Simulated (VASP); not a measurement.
A VASP 6.6.1 single-point calculation on CuCl

INCAR

```
SIGMA = 0.02
ISIF = 2
EDIFF = 1E-7
NBANDS = 16
NSW = 0
LWAVE = .FALSE.
GGA = PE
NELM = 74
NELMDL = -12
LREAL = .FALSE.
ISMEAR = -1
ENCUT = 520
LCHARG = .FALSE.
PREC = Accurate
MAXMIX = 40
IBRION = -1
LASPH = .TRUE.
```

KPOINTS

```
KPOINTS created by Atomic Simulation Environment
0
Gamma
8 8 8
0 0 0
```

POSCAR

```
Cu Cl
 1.0000000000000000
    -0.0000000000000000    2.6787561796253239    2.6787561796253239
     2.6787561796253239   -0.0000000000000000    2.6787561796253239
     2.6787561796253239    2.6787561796253239   -0.0000000000000000
 Cu  Cl
   1   1
Cartesian
 -0.0000000000000000  0.0000000000000000 -0.0000000000000000
  1.3393780898126619  1.3393780898126619  1.3393780898126619
```

The recommended PBE PAW datasets give the neutral cell 18 valence electrons.

Command

```
mpirun -np 1 vasp_std
```

OSZICAR

```
N       E                     dE             d eps       ncg     rms          rms(c)
DAV:   1     0.114658527657E+03    0.11466E+03   -0.83548E+03   952   0.136E+03
DAV:   2     0.264202461280E+01   -0.11202E+03   -0.10114E+03  1024   0.265E+02
DAV:   3    -0.633427007556E+01   -0.89763E+01   -0.88602E+01  1192   0.785E+01
DAV:   4    -0.654444733560E+01   -0.21018E+00   -0.21003E+00  1160   0.114E+01
DAV:   5    -0.655233741340E+01   -0.78901E-02   -0.78895E-02  1288   0.243E+00
DAV:   6    -0.655260273459E+01   -0.26532E-03   -0.26532E-03  1248   0.335E-01
DAV:   7    -0.655260987365E+01   -0.71391E-05   -0.71388E-05  1352   0.476E-02
DAV:   8    -0.655260988931E+01   -0.15654E-07   -0.15906E-07  1048   0.291E-03
DAV:   9    -0.655260988917E+01    0.13392E-09   -0.32508E-09   928   0.464E-04
DAV:  10    -0.655260988928E+01   -0.10573E-09   -0.71303E-10   856   0.243E-04
DAV:  11    -0.655260988927E+01    0.63665E-11   -0.28157E-10   816   0.162E-04
DAV:  12    -0.655260988989E+01   -0.61482E-09   -0.13049E-10   720   0.108E-04    0.550E+00
DAV:  13    -0.641711406422E+01    0.13550E+00   -0.14751E+00  1016   0.332E+01    0.321E+00
DAV:  14    -0.633445205581E+01    0.82662E-01   -0.47123E-01   936   0.183E+01    0.193E+00
DAV:  15    -0.633257038090E+01    0.18817E-02   -0.14379E-02  1472   0.120E+00    0.726E-01
DAV:  16    -0.633237528748E+01    0.19509E-03   -0.30489E-03  1208   0.148E+00    0.625E-02
DAV:  17    -0.633241500695E+01   -0.39719E-04   -0.43635E-04  1480   0.388E-01    0.297E-02
DAV:  18    -0.633246623221E+01   -0.51225E-04   -0.92799E-05  1232   0.125E-01    0.136E-02
DAV:  19    -0.633246374272E+01    0.24895E-05   -0.58993E-06  1424   0.354E-02    0.775E-03
DAV:  20    -0.633246385215E+01   -0.10942E-06   -0.19606E-06  1448   0.247E-02    0.249E-03
DAV:  21    -0.633246394815E+01   -0.96000E-07   -0.12212E-07   976   0.505E-03
   1 F= -.63324639E+01 E0= -.63324639E+01  d E =-.133637E-08
```

From OUTCAR

```
k-points           NKPTS =     29   k-points in BZ     NKDIM =     29   number of bands    NBANDS=     16

   NELECT =      18.0000    total number of electrons

   dimension x,y,z NGX =    28 NGY =   28 NGZ =   28
   dimension x,y,z NGXF=    56 NGYF=   56 NGZF=   56

  energy-cutoff  :      520.00
  volume of cell :       38.44
      direct lattice vectors                 reciprocal lattice vectors
     0.000000000  2.678756180  2.678756180    -0.186653792  0.186653792  0.186653792
     2.678756180  0.000000000  2.678756180     0.186653792 -0.186653792  0.186653792
     2.678756180  2.678756180  0.000000000     0.186653792  0.186653792 -0.186653792

 k-points in reciprocal lattice and weights: KPOINTS created by Atomic Simulation Env
   0.00000000  0.00000000  0.00000000       0.002
   0.12500000  0.00000000  0.00000000       0.016
   0.25000000  0.00000000  0.00000000       0.016
   0.37500000  0.00000000  0.00000000       0.016
   0.50000000  0.00000000  0.00000000       0.008
   0.12500000  0.12500000  0.00000000       0.012
   0.25000000  0.12500000  0.00000000       0.047
   0.37500000  0.12500000  0.00000000       0.047
   ...

 E-fermi :   4.5051

 k-point     1 :       0.0000    0.0000    0.0000
  band No.  band energies     occupation
      1     -13.0049      2.00000
      2      -0.8810      2.00000
      3      -0.8810      2.00000
      4      -0.8810      2.00000
      5       2.6109      2.00000
      6       2.6109      2.00000
      7       4.1919      2.00000
      8       4.1919      2.00000
      9       4.1919      2.00000
     10       4.7946      0.00000
     11      10.9388      0.00000
     12      10.9388      0.00000
     13      10.9388      0.00000
     14      15.9804      0.00000
     15      15.9804      0.00000
     16      17.1035      0.00000

 k-point     2 :       0.1250    0.0000    0.0000
  band No.  band energies     occupation
      1     -12.9391      2.00000
      2      -1.1879      2.00000
      3      -0.8756      2.00000
      4      -0.8756      2.00000
      5       2.6014      2.00000
      6       2.6014      2.00000
      7       3.8049      2.00000
      8       4.1142      2.00000
      9       4.1142      2.00000
     10       5.4684      0.00000
     11      10.5980      0.00000
     12      11.1469      0.00000
     13      11.1469      0.00000
     14      15.4314      0.00000
     15      15.4314      0.00000
     16      17.5047      0.00000

 k-point     3 :       0.2500    0.0000    0.0000
  band No.  band energies     occupation
      1     -12.7736      2.00000
      2      -1.8350      2.00000
      3      -0.8654      2.00000
      4      -0.8654      2.00000
      5       2.6019      2.00000
      6       2.6019      2.00000
      7       3.3041      2.00000
      8       3.9197      2.00000
      9       3.9197      2.00000
     10       6.4778      0.00000
     11      10.2921      0.00000
     12      11.4598      0.00000
     13      11.4598      0.00000
     14      15.2053      0.00000
     15      15.2053      0.00000
     16      16.6204      0.00000

 ...

  Total        0.5116565      0.5116565      0.5116565      0.0000000     -0.0000000      0.0000000
  in kB       21.3235487     21.3235487     21.3235487      0.0000000     -0.0000000      0.0000000
  external PRESSURE =      21.3235487 kB  Pullay stress =       0.0000000 kB

 POSITION                                       TOTAL-FORCE (eV/Angst)
 -----------------------------------------------------------------------------------
      0.00000      0.00000      0.00000        -0.000000     -0.000000      0.000000
      1.33938      1.33938      1.33938         0.000000      0.000000     -0.000000
 -----------------------------------------------------------------------------------
    total drift:                               -0.000001     -0.000001     -0.000001

  FREE ENERGIE OF THE ION-ELECTRON SYSTEM (eV)
  ---------------------------------------------------
  free  energy   TOTEN  =        -6.3324639481 eV

  energy  without entropy=       -6.3324639468  energy(sigma->0) =       -6.33246395
```

It converged. Results: gap between bands v and c on the k mesh 0.60 eV; least direct gap on the k mesh 0.60 eV; pressure 2.1 GPa. Band v is the last that the valence electrons fill when counted band by band, and c is the next.

On sound settings PBE gives a gap of 0.60 eV on its mesh and a pressure of 2.1 GPa for the intended cell.

The run took about 20 s on one core of a shared host (Intel Xeon Platinum 8488C) and held 0.16 GiB at most.
